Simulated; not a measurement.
## Calculated 33S nuclear quadrupole resonance for ZnCu2GeS4

Cell: a Materials Project structure (computed, not necessarily an observed phase), ions relaxed with PBE at fixed cell.

Space group Pmn2_1 (No. 31); a = 7.4030, b = 6.4698, c = 6.1521 Å.

```
site  Wyckoff  site symmetry       x       y       z
  Zn       2a            m..  0.5000  0.1567  0.9990
  Cu       4b              1  0.7483  0.3291  0.5070
  Ge       2a            m..  0.5000  0.8328  0.4995
  S9       2a            m..  0.5000  0.8210  0.8671
 S11       2a            m..  0.5000  0.1616  0.3792
 S13       4b              1  0.7547  0.3400  0.8751
```

One atom of each set is listed.

Level of theory: DFT, r2SCAN, plane waves and PAW, scalar-relativistic, 500 eV cutoff, Γ-centred 4×5×5 k-points, Fermi–Dirac smearing 0.02 eV.

33S: I = 3/2, Q = -69.40 mb (year-2017 value). Static lattice, zero field.

Problem. At which frequencies do the 33S NQR lines lie?

Solution. For I = 3/2 there is one line, ν = (|C_Q|/2)(1 + η²/3)^½.

| site | atoms | V_zz (10²¹ V/m²) | C_Q (MHz) | η | line frequencies (MHz) |
| --- | --- | --- | --- | --- | --- |
| S9 | 2 | 13.11 | -22.0 | 0.34 | 11.2 |
| S11 | 2 | 12.45 | -20.9 | 0.46 | 10.8 |
| S13 | 4 | 11.94 | -20.0 | 0.27 | 10.1 |

At S9, S11 and S13 V_zz points along its one bond to Ge (within 4°) in each case.

Cost: the run behind this (16 atoms in its input) took 2.9 min of wall time on one thread of Intel Xeon Platinum 8488C (Sapphire Rapids). Launch command: `dft run input.yaml --threads 1 --pin off --max-ram 3072MiB --backend cpu --events-out ev --progress --plain --runs-dir out`. The host was shared, and the program was a development build.
